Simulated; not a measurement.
## Run, CoAgO$_{2}$

Input file of the program:

```yaml
crystal:
  lattice:
    - [1.499049, 2.596427, 0.0]
    - [-1.499049, 2.596427, 0.0]
    - [0.0, 0.0, 12.228173]
  atoms:
    - { symbol: Co, position: [0.0, 0.0, 0.0] }
    - { symbol: Co, position: [0.0, 0.0, 0.5] }
    - { symbol: O, position: [0.3333, 0.3334, 0.0833] }
    - { symbol: O, position: [0.6666, 0.6667, 0.5833] }
    - { symbol: O, position: [0.3333, 0.3334, 0.4167] }
    - { symbol: O, position: [0.6667, 0.6667, 0.9167] }
    - { symbol: Ag, position: [0.3333, 0.3334, 0.25] }
    - { symbol: Ag, position: [0.6666, 0.6667, 0.75] }
  symmetry: { tolerance: 0.0003 }
kpoints:
  mp_grid: { grid: [13, 13, 3], shift: [0, 0, 0] }
  band_path:
    path:
      - [0.0, 0.0, 0.0]
      - [0.49999995, -2.0e-07, 0.0]
      - [0.66666647, 0.33333304, 0.0]
      - [0.0, 0.0, 0.0]
      - [0.0, 0.0, 0.5]
      - [0.49999995, -2.0e-07, 0.5]
      - [0.66666647, 0.33333304, 0.5]
      - [0.0, 0.0, 0.5]
      - [0.49999995, -2.0e-07, 0.5]
      - [0.49999995, -2.0e-07, 0.0]
      - [0.66666647, 0.33333304, 0.5]
    npoints: 6
magnetization:
  spin_polarized: false
scf:
  occupations: { method: fermi_dirac }
  lower_state_search: "off"
  max_iter: 200
hamiltonian:
  pseudopotentials: { kind: paw }
  xc: pbe
basis:
  ecutwfc: 420
  fft_grid_basis: typed
output:
  forces: true
  stress: true
  eigenvalues: true
  bader: true
  populations: true
  elf: true
  write_potential: true
  volumetric_format: npy
  dos:
    e_range: [-12, 8]
    de: 0.05
    projected: { site_lists: { Ag: [Ag], Co: [Co], O: [O] } }
checkpoint:
  read: saved_state
```

The run starts from an earlier solution of this cell. 

Output (shortened):

```
Warning: the atoms were moved onto the symmetric positions of the space group found under crystal.symmetry.tolerance 3.0e-4 (fractional; no operation is sought that the atoms, as they stand in a round, miss by more than twice it, and no atom is moved by as much as it), and the run uses the moved positions.
Pseudopotentials: kind: paw
Pseudopotential: Co, paw, valence charge 17, recommended cutoff 420 eV (normal), Co.paw
Pseudopotential: O, paw, valence charge 6, recommended cutoff 420 eV (normal), O.paw
Pseudopotential: Ag, paw, valence charge 19, recommended cutoff 420 eV (normal), Ag.paw
Functional definition: PBE
  exchange = pbe_x(kappa = kappa, mu = beta*pi^2/3)
  correlation = pbe_c(beta = beta)
Crystal: 8 atoms, lattice volume = 95.188 Å³
Basis set: ecut = 420 eV, 1805 PW (Γ), exchange–correlation on 48×48×180 points (8 copies of the dense FFT grid, shifted against one another)
Bands: 58, of which v1, the nominal top of the filled ones, is band 48 counted from 1 (47 counted from 0)
Symmetry: 24 space group operations
Space group: P63/mmc (ITA 194), of the structure as read, at distance tolerance 1.4e-3 Å
k-points: 42 of 507
Initial density: read from a saved state, or passed on in memory by an earlier SCF of this step, an earlier step, the calling program or the single point that the run made first
Functional: x = pbe(κ = 0.804, μ = 0.2195), c = pbe(β = 0.0667)
Free energy (F): -27698.8294 eV
Harris-Foulkes:  -27698.8294 eV  (|F-HF|=8.56e-9)
Internal energy: -27698.7921 eV  (E = F + TS)
E sigma→0 (E₀):  -27698.8107 eV
Entropy (-TS):   -0.0372 eV (-4.653 meV/atom)
Fermi energy:    12.1767 eV
--- Per-component energies (eV) ---
  E_band       = -1293.4066
  E_kinetic    = 2638.4914
  E_local      = -13281.2057  (includes V_loc(G=0)·N_el)
  E_nonlocal   = 1263.8566
  E_hartree    = 5629.3892
  E_xc         = -974.2552
  E_vxc        = -1245.3085  (∫ρ·V_xc dr)
  E_paw        = -11459.0589  (= ΣΔE_a)
  E_vpaw       = -1928.0048  (= ΣTr[D̂ρ^β])
  E_aug_tail   = 0.0107  (compensation charges beyond the density's cutoff)
  E_ewald      = -11516.0204
  E_smearing   = -0.0372  (= −TS)
--- Forces (eV/Å), atoms counted from 1 ---
  atom   1  Co     0.0000     0.0000     0.0000
  atom   2  Co     0.0000     0.0000     0.0000
  atom   3  O      0.0000     0.0000    -1.9508
  atom   4  O      0.0000     0.0000    -1.9508
  atom   5  O      0.0000     0.0000     1.9508
  atom   6  O      0.0000     0.0000     1.9508
  atom   7  Ag     0.0000     0.0000     0.0000
  atom   8  Ag     0.0000     0.0000     0.0000
--- Stress (GPa, compression-positive) ---
      -12.8566       0.0000       0.0000
        0.0000     -12.8566       0.0000
        0.0000       0.0000      -0.4850
  P = ⅓ Tr σ = -8.7327 GPa (-87.327 kbar)
--- Löwdin populations: 8 sites ---
  site symbol       q [e]
     0     Co     15.9251
     1     Co     15.9251
     2      O      6.7383
     3      O      6.7383
     4      O      6.7383
     5      O      6.7383
     6     Ag     18.4300
     7     Ag     18.4300
  spilling = 0.0035 (of n_electrons = 96.0000)
```

Origin: a known structure type with other elements, at an estimated volume, so it need not be a known compound. Caveats: no spin polarisation, so a magnetic state may lie lower; atoms or cell far from equilibrium.

Run time: the run behind this (8 atoms in its input) needed 76 s (wall time) on one thread (processor not recorded). The program was a development build.
